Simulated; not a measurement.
The calculation used an electronic-structure code, DFT PBE, scalar-relativistic, plane waves, PAW. All cells share a 420 eV cutoff and Γ-centred k meshes spaced about 0.3 Å⁻¹ or finer (0.25 for metals, 2π included). No spin polarisation.

Temperature and zero-point effects are left out.

Two relaxed structures of Bi₃SbO₃:

A.

```cif
data_structure
_symmetry_space_group_name_H-M 'P3m1'
_symmetry_Int_Tables_number 156
_cell_length_a 3.7345
_cell_length_b 3.7345
_cell_length_c 12.9807
_cell_angle_alpha 90.000
_cell_angle_beta 90.000
_cell_angle_gamma 120.000
_cell_volume 156.79
loop_
_atom_site_label
_atom_site_type_symbol
_atom_site_symmetry_multiplicity
_atom_site_Wyckoff_symbol
_atom_site_fract_x
_atom_site_fract_y
_atom_site_fract_z
_atom_site_occupancy
Sb1 Sb 1 a 0.00000 0.00000 0.56551 1
Bi1 Bi 1 a 0.00000 0.00000 0.88433 1
Bi2 Bi 1 c 0.66667 0.33333 0.12230 1
Bi3 Bi 1 b 0.33333 0.66667 0.40878 1
O1 O 1 c 0.66667 0.33333 0.81773 1
O2 O 1 a 0.00000 0.00000 0.19487 1
O3 O 1 b 0.33333 0.66667 0.00647 1
```

B.

```cif
data_structure
_symmetry_space_group_name_H-M 'P4mm'
_symmetry_Int_Tables_number 99
_cell_length_a 3.9220
_cell_length_b 3.9220
_cell_length_c 9.5958
_cell_angle_alpha 90.000
_cell_angle_beta 90.000
_cell_angle_gamma 90.000
_cell_volume 147.60
loop_
_atom_site_label
_atom_site_type_symbol
_atom_site_symmetry_multiplicity
_atom_site_Wyckoff_symbol
_atom_site_fract_x
_atom_site_fract_y
_atom_site_fract_z
_atom_site_occupancy
Sb1 Sb 1 a 0.00000 0.00000 0.31046 1
Bi1 Bi 1 b 0.50000 0.50000 0.99090 1
Bi2 Bi 1 a 0.00000 0.00000 0.72432 1
Bi3 Bi 1 b 0.50000 0.50000 0.48078 1
O1 O 2 c 0.50000 0.00000 0.85898 1
O2 O 1 a 0.00000 0.00000 0.10248 1
```

Question: Which would you expect to be lower, and how large is the difference?

Answer: B is lower, by 57 meV/atom. A has space group P3m1 (No. 156), 22.4 Å³/atom and no gap on its mesh; B has space group P4mm (No. 99), 21.1 Å³/atom and no gap. The shortest distance is 2.32 Å (Bi–O) in A and 2.00 Å (Sb–O) in B. In A, around Sb lie 3 Bi at 2.96 Å; Bi on its first site is surrounded by 3 O at 2.32 Å and 3 O at 2.68 Å; around O on its first site lie 3 Bi at 2.32 Å; 4 more sites not described. In B, Sb has 1 O at 2.00 Å and 4 Bi at 3.22 Å; Bi on its first site has 4 O at 2.33 Å; around O on a site of symmetry 2mm lie 4 Bi at 2.33–2.35 Å, 4 O at 2.77 Å and 2 O at 3.05 Å; 3 more sites not described. Both come from trial cells of a structure search, whose lowest cell (Pm, 21.9 Å³/atom) lies 58 meV/atom below the lower of the two.

No dispersion correction is applied, so the spacing and binding between layers, chains or molecules are poorly described (P3m1, P4mm), and this can change margins and order among such cells. These runs have no spin–orbit coupling, which can matter for Bi and Sb. The zero gap of P4mm may come from the functional, which often closes small gaps. With atoms moved at random, B (by 56 meV/atom) fell into a lower structure. A had no clear such test and can be a saddle point. Some structure types and database cells were kept out of the candidates from the start, so a known form may be missing.

Cost: 3 of the runs behind this (PBE cell relaxation; inputs of 7 to 14 atoms) needed 22 s to 3.3 min of wall time each, on 1 to 4 threads of AMD EPYC 9R45 (Zen 5). Launch command of the longest: `dft run input.yaml --threads 4 --pin off --max-ram 10240MiB --backend cpu --events-out ev --progress --plain --runs-dir out`. The hosts were shared, and the program was a development build.
